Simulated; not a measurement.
Molecular dynamics on a 1×1×1 supercell (4 atoms) of MgZnTe2 (ordering on rocksalt), relaxed with r2SCAN. Forces come from PBEsol in a plane-wave code: constant energy and volume (NVE), velocities drawn at 200 K, steps of 3 fs. Spin polarisation is off, nuclei are classical, and the run is far too short for thermal averages. The structure comes from a prototype and may be hypothetical.

```yaml
crystal:
  lattice:
    - [2.065499632, 1.1925167686, 6.7785806062]
    - [-2.065499632, 1.1925167686, 6.7785806062]
    - [0.0, -2.3850335371, 6.7785806062]
  atoms:
    - { symbol: Mg, position: [1.0, 0.0, 0.0] }
    - { symbol: Zn, position: [0.5, 0.5, 0.5] }
    - { symbol: Te, position: [0.2465438961, 0.2465438961, 0.2465438961] }
    - { symbol: Te, position: [0.7534561039, 0.7534561039, 0.7534561039] }
kpoints:
  mp_grid: { grid: [4, 4, 4] }
hamiltonian:
  xc: pbesol
scf:
  occupations: { method: fermi_dirac, width: 0.02 }
md:
  ensemble: nve
  temperature: 200
  timestep: 3.0
  n_steps: 20
  initial_velocities: maxwell_boltzmann
  seed: 4912
```

Command: `dft run input.yaml --threads 4 --pin off --max-ram 3686MiB --backend cpu --events-out ev --progress --plain --runs-dir out`.

**Question.** It ran on 4 threads of Arm Neoverse V1 (shared host), load about 0.4 per core. About how long did it take, and what peak of host memory did it reach?

**Answer.** About 33 s, with a peak of 0.49 GiB.

```tsv
step	t (fs)	T (K)	free energy F from step 0 (meV/atom)	kinetic energy (meV/atom)	largest force (eV/Å)
0	0	200	0.0	19.4	0.10
1	3	198	0.2	19.1	0.13
2	6	194	0.6	18.8	0.15
3	9	190	1.0	18.4	0.18
4	12	185	1.5	17.9	0.21
5	15	179	2.0	17.4	0.23
6	18	173	2.6	16.8	0.26
7	21	166	3.3	16.1	0.28
8	24	159	4.0	15.4	0.30
9	27	152	4.6	14.7	0.33
10	30	145	5.3	14.1	0.34
11	33	138	6.0	13.4	0.36
12	36	131	6.7	12.7	0.38
13	39	125	7.3	12.1	0.39
14	42	119	7.8	11.6	0.40
15	45	114	8.4	11.0	0.41
16	48	109	8.9	10.5	0.42
17	51	104	9.3	10.1	0.43
18	54	100	9.7	9.7	0.43
19	57	97	10.0	9.4	0.43
20	60	94	10.3	9.1	0.43
```

The temperature goes from 200 K to 94 K in 60 fs. The atoms start on their lattice sites with kinetic energy alone, so much of it first passes into potential energy. The conserved energy stays within 0.01 meV an atom. By the last step the atoms have moved 0.10 Å in the root mean square, the drift of the whole cell taken out, 0.13 Å at most.

Positions (Å) and forces (eV/Å) at step 20:
```
Mg   2.113   1.199   6.726    -0.131   0.036   0.123
Zn  -0.028   0.120  10.140     0.037  -0.164   0.051
Te   0.037   0.041   5.074     0.045   0.004  -0.428
Te  -0.031  -0.104  15.286     0.050   0.124   0.254
```
